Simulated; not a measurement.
The calculation used DFT PBE, scalar-relativistic, plane waves, PAW. All cells share a 420 eV cutoff and Γ-centred k meshes spaced at most about 0.3 Å⁻¹ (about 0.25 or finer for metals, 2π included). Spin is collinear.

Each guess is relaxed in cell and atoms at zero pressure, on a coarse mesh first where it starts far from rest and then on a converged one. The steps can't lower the symmetry of the start, but it can rise. Energies are static (0 K, no zero-point motion).

Two unrelaxed guesses for CoSi4Ru3:

A. (collinear spin from parallel moments)

```xyz
8
Lattice="4.2862 0.0000 0.0000 0.0000 4.2862 0.0000 0.0000 0.0000 6.0616" Properties=species:S:1:pos:R:3 pbc="T T T"
Co    2.1431    2.1431    0.0000
Si    0.0000    2.1431    1.5154
Si    0.0000    2.1431    4.5462
Si    2.1431    0.0000    1.5154
Si    2.1431    0.0000    4.5462
Ru    0.0000    0.0000    0.0000
Ru    0.0000    0.0000    3.0308
Ru    2.1431    2.1431    3.0308
```

B. (collinear spin from parallel moments)

```xyz
8
Lattice="6.0616 0.0000 0.0000 0.0000 6.0616 0.0000 0.0000 0.0000 3.0308" Properties=species:S:1:pos:R:3 pbc="T T T"
Co    3.0308    3.0308    0.0000
Si    4.5462    4.5462    1.5154
Si    4.5462    1.5154    1.5154
Si    1.5154    4.5462    1.5154
Si    1.5154    1.5154    1.5154
Ru    0.0000    0.0000    0.0000
Ru    0.0000    3.0308    0.0000
Ru    3.0308    0.0000    0.0000
```

Question: Where do they end, and which end is lower?

Answer: B ends lower, by 14 meV/atom. A: P4/mmm at 13.9 Å³/atom → P4/mmm at 12.3 Å³/atom; B: P4/mmm at 13.9 Å³/atom → P4/mmm at 12.3 Å³/atom. Counting Si atoms around Co and Ru (those within 1.25 times the shortest such distance or 1.15 times the sum of covalent radii), the end of A and the end of B both have Co 8, Ru 8. End of A. Conventional cell: a = 4.125 Å, c = 5.798 Å. Around Si lie 2 Co at 2.51 Å, 6 Ru at 2.51–2.54 Å and 6 Si at 2.85–2.95 Å; Co is surrounded by 8 Si at 2.51 Å and 6 Ru at 2.90–2.92 Å; around Ru on its first site lie 8 Si at 2.54 Å and 6 Ru at 2.90–2.92 Å; 2 more sites not described. End of B. Conventional cell: a = 5.795 Å, c = 2.924 Å. Si is surrounded by 2 Co at 2.48 Å, 6 Ru at 2.52–2.55 Å and 6 Si at 2.84–2.96 Å; around Co lie 8 Si at 2.48 Å, 4 Ru at 2.90 Å and 2 Co at 2.92 Å; Ru on a site of symmetry 4/mmm has 8 Si at 2.55 Å and 6 Ru at 2.90–2.92 Å; 1 more site not described.

Ends held by symmetry can be saddle points. The k mesh leaves some 4 meV/atom of noise in the energy of each metallic cell. The magnetic state reached may not be the lowest. Some candidate types were left out of the draw beforehand, so a known form may be missing.
